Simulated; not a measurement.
# GePt₃, before and after

The cell of GePt₃ is invented: random cell by space group and Wyckoff sites (P3m1, No. 156). Its size is a rough estimate.

start.cif

```cif
data_structure
_symmetry_space_group_name_H-M 'P3m1'
_symmetry_Int_Tables_number 156
_cell_length_a 4.6922
_cell_length_b 4.6922
_cell_length_c 3.4980
_cell_angle_alpha 90.000
_cell_angle_beta 90.000
_cell_angle_gamma 120.000
_cell_volume 66.70
loop_
_atom_site_label
_atom_site_type_symbol
_atom_site_symmetry_multiplicity
_atom_site_Wyckoff_symbol
_atom_site_fract_x
_atom_site_fract_y
_atom_site_fract_z
_atom_site_occupancy
Ge1 Ge 1 b 0.33333 0.66667 0.96423 1
Pt1 Pt 3 d 0.53608 0.46392 0.70492 1
```

Computed with DFT PBE, scalar-relativistic, plane waves, PAW. Cutoff 420 eV, Gaussian smearing, Γ-centred meshes. Cell and atoms relax first on a coarse mesh and then on a finer one. In between, the cell is made exact in the group found at 0.06 Å. In metals the finer mesh still leaves noise of several meV/atom or more. The steps can't lower the symmetry of their start. No spin polarisation.

end.cif

```cif
data_structure
_symmetry_space_group_name_H-M 'P-6m2'
_symmetry_Int_Tables_number 187
_cell_length_a 5.4463
_cell_length_b 5.4463
_cell_length_c 3.6359
_cell_angle_alpha 90.000
_cell_angle_beta 90.000
_cell_angle_gamma 120.000
_cell_volume 93.40
loop_
_atom_site_label
_atom_site_type_symbol
_atom_site_symmetry_multiplicity
_atom_site_Wyckoff_symbol
_atom_site_fract_x
_atom_site_fract_y
_atom_site_fract_z
_atom_site_occupancy
Ge1 Ge 1 a 0.00000 0.00000 0.00000 1
Pt1 Pt 3 k 0.17390 0.82610 0.50000 1
```

The symmetry goes from P3m1 (No. 156) to P-6m2 (No. 187). The volume per atom grows by 40.0 %, from 16.7 to 23.4 Å³. The shortest distance goes from 1.84 Å (Pt–Pt) to 2.45 Å (Ge–Pt). The energy falls by about 9.9 eV/atom (the start's value is from the coarse mesh). The end is written in a standard setting, so origin, axes and order of atoms can differ from the start's.

* Volume per atom: 23.35 Å³
* Density: 11.70 g/cm³
* Formation energy: +0.13 eV/atom
* Gap on the 12×12×12 mesh of the 4-atom cell: 0 eV (a metal)

The zero of energy is the elements' standard structures at the same level; no fitted shifts are applied. A positive value: parting into the elements would lower its energy.

The last run used Gaussian smearing of 0.10 eV. Spin–orbit coupling, which can matter for Pt, is left out. A later test with randomly moved atoms led to a structure 25 meV/atom lower, so this end is a saddle point or a shallow minimum. In all, the 3 runs took 70 s on 4 threads of AMD EPYC 7R43 64-Core Processor (Zen 3) (shared host).
